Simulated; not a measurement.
SrCaF4 on the sites of the fluorite structure (relaxed group R-3m) was relaxed with 3 functionals, cell and atoms free, the symmetry of the start kept (meshes: PBE 6×6×6, r2SCAN 6×6×6, PBEsol 6×6×6). No spin polarisation and no zero-point or thermal motion; the cell was built from a prototype and may be hypothetical.

The PBEsol result:
```cif
data_structure
_symmetry_space_group_name_H-M 'P 1'
_symmetry_Int_Tables_number 1
_cell_length_a 6.8342
_cell_length_b 6.8342
_cell_length_c 6.8342
_cell_angle_alpha 33.697
_cell_angle_beta 33.697
_cell_angle_gamma 33.697
_cell_volume 87.53
loop_
_atom_site_label
_atom_site_type_symbol
_atom_site_fract_x
_atom_site_fract_y
_atom_site_fract_z
_atom_site_occupancy
Sr1 Sr 0.00000 0.00000 0.00000 1
F1 F 0.12903 0.12903 0.12903 1
F2 F 0.37927 0.37927 0.37927 1
Ca1 Ca 0.50000 0.50000 0.50000 1
F3 F 0.62073 0.62073 0.62073 1
F4 F 0.87097 0.87097 0.87097 1
```

It is trigonal, R-3m (No. 166); a = 3.962 Å, c = 19.320 Å in the conventional setting, 14.59 Å³ an atom. Sr is surrounded by 8 F at 2.45–2.49 Å; F is surrounded by 3 Ca at 2.40 Å and 1 Sr at 2.49 Å; F is surrounded by 1 Ca at 2.33 Å and 3 Sr at 2.45 Å; Ca is surrounded by 8 F at 2.33–2.40 Å.

Q: Order the functionals by the relaxed volume, smallest first.
A. PBE
B. PBEsol
C. r2SCAN

A: B (14.59 Å³/atom), C (14.78 Å³/atom), A (15.34 Å³/atom).

Q: How does the cell change with r2SCAN?

A: a = 3.979 Å, c = 19.409 Å; the volume differs by +1.3 % from PBEsol's. Sr is surrounded by 8 F at 2.47–2.51 Å; F is surrounded by 3 Ca at 2.41 Å and 1 Sr at 2.51 Å; F is surrounded by 1 Ca at 2.34 Å and 3 Sr at 2.47 Å (further sites aren't listed).

Q: What lattice does PBE give?

A: a = 4.028 Å, c = 19.644 Å; the volume differs by +5.1 % from PBEsol's. Sr has 8 F at 2.49–2.53 Å; F has 3 Ca at 2.44 Å and 1 Sr at 2.53 Å; F has 1 Ca at 2.37 Å and 3 Sr at 2.49 Å (further sites aren't listed).

Q: Held at the r2SCAN cell, what mean stress does PBE find, and does its sign point to its own minimum?

A: Yes. PBE +2.81 GPa, and its relaxed volume is +3.7 % from r2SCAN's. Compression counts positive, so a positive stress asks for a larger cell.

Wall time of the runs with 6 atoms in the input: PBE band structure, 6 s; PBEsol relaxation, 12 s; PBE relaxation, 14 s; r2SCAN relaxation, 26 s. They ran on 2 threads of AMD EPYC 7R13 (Zen 3). Launch command: `dft run input.yaml --threads 2 --pin off --max-ram 29491MiB --backend cpu --events-out ev --progress --plain --runs-dir out`. The times give a sense of scale, and aren't a controlled comparison. The hosts were shared with other jobs. The program was a development build.
